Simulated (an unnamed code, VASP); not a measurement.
**One calculation of CsBr, two programs**

```
Cs Br
1.0
     0.00000    3.76850    3.76850
     3.76850    0.00000    3.76850
     3.76850    3.76850    0.00000
Cs Br
1 1
Direct
  0.00000 0.00000 0.00000
  0.50000 0.50000 0.50000
```

Change from the starting cell: hydrostatic strain +3.0%.

Alike in both runs: task single point; functional PBE; k mesh 6 × 6 × 6; occupations fermi-dirac, width 0.02 eV; no spin polarisation.

|  | VASP | unnamed code |
| --- | --- | --- |
| version | VASP 6.6.1 | unnamed code |
| potentials or method | VASP PAW PBE potentials, release 64 (Cs_sv, Br) | plane waves, PAW |
| plane-wave cutoff (eV) | 520 | 420 |
| valence electrons in the cell | 16 | 16 |

The unnamed code gave:

* gap on the k mesh at the Fermi level (eV): 4.13
* pressure (GPa): -0.5

Task: What did VASP give for the same quantities?

Result: gap on the k mesh at the Fermi level (eV): 4.12; pressure (GPa): -0.5.

Caveats: spin-orbit coupling is left out, which moves the levels of the heavy elements.

How long it took:

- unnamed code: 4.2 s of wall time on 4 threads (processor not recorded), started by `dft run input.yaml --threads 4 --pin off --max-ram 3686MiB --backend cpu --events-out ev --progress --plain --runs-dir out`.

Each time is that of a single run on a host shared with other jobs, which can slow it. A run may also have computed things that aren't shown. The unnamed code was a development build.
